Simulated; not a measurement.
# NbB: the cost of one run

Method: DFT PBE, scalar-relativistic, plane waves, PAW.

1 further run of the same task is left out (set aside as unsound or not needed).

### 1 Starting point

Symmetry: Cmcm, No. 63, orthorhombic system. The conventional cell has a = 3.298 Å, b = 8.724 Å, c = 3.166 Å, α = 90.00°, β = 90.00°, γ = 90.00°. Nb (site symmetry m2m) is surrounded by 7 B at 2.41 to 2.60 Å. B (site symmetry m2m) has 2 B at 1.86 Å and 7 Nb at 2.41 to 2.60 Å as nearest neighbours.

Structure file:

```cif
data_structure
_symmetry_space_group_name_H-M 'P 1'
_symmetry_Int_Tables_number 1
_cell_length_a 4.6633
_cell_length_b 4.6633
_cell_length_c 3.1660
_cell_angle_alpha 90.000
_cell_angle_beta 90.000
_cell_angle_gamma 138.583
_cell_volume 45.55
loop_
_atom_site_label
_atom_site_type_symbol
_atom_site_fract_x
_atom_site_fract_y
_atom_site_fract_z
_atom_site_occupancy
Nb1 Nb 0.85400 0.14600 0.75000 1
Nb2 Nb 0.14600 0.85400 0.25000 1
B1 B 0.55600 0.44400 0.75000 1
B2 B 0.44400 0.55600 0.25000 1
```

The structure comes from the Crystallography Open Database.

### 2 A distortion that keeps the symmetry

The change: strain xx, yy, zz, yz, xz, xy = +0.3, +1.3, +2.3, +0.0, +0.0, +0.0 %; atoms moved by 0.25 Å root mean square, at most 0.35 Å.

File input.yaml:

```yaml
crystal:
  lattice:
    - [1.65419435, -4.41778998, 0.0]
    - [1.65419435, 4.41778998, 0.0]
    - [0.0, 0.0, 3.23872302]
  atoms:
    - { symbol: Nb, position: [0.8456985668, 0.1543014332, 0.75] }
    - { symbol: Nb, position: [0.1543014332, 0.8456985668, 0.25] }
    - { symbol: B, position: [0.5163328182, 0.4836671818, 0.75] }
    - { symbol: B, position: [0.4836671818, 0.5163328182, 0.25] }
basis:
  ecutwfc: 420
kpoints:
  mp_grid: { grid: [14, 14, 14] }
hamiltonian:
  xc: pbe
scf:
  occupations: { method: gaussian, width: 0.1 }
output:
  forces: true
  stress: true
  eigenvalues: true
```

Q: Estimate wall time and peak memory on 1 thread of an x86-64 CPU, shared host.

About 10 s, with a peak of 0.63 GiB.
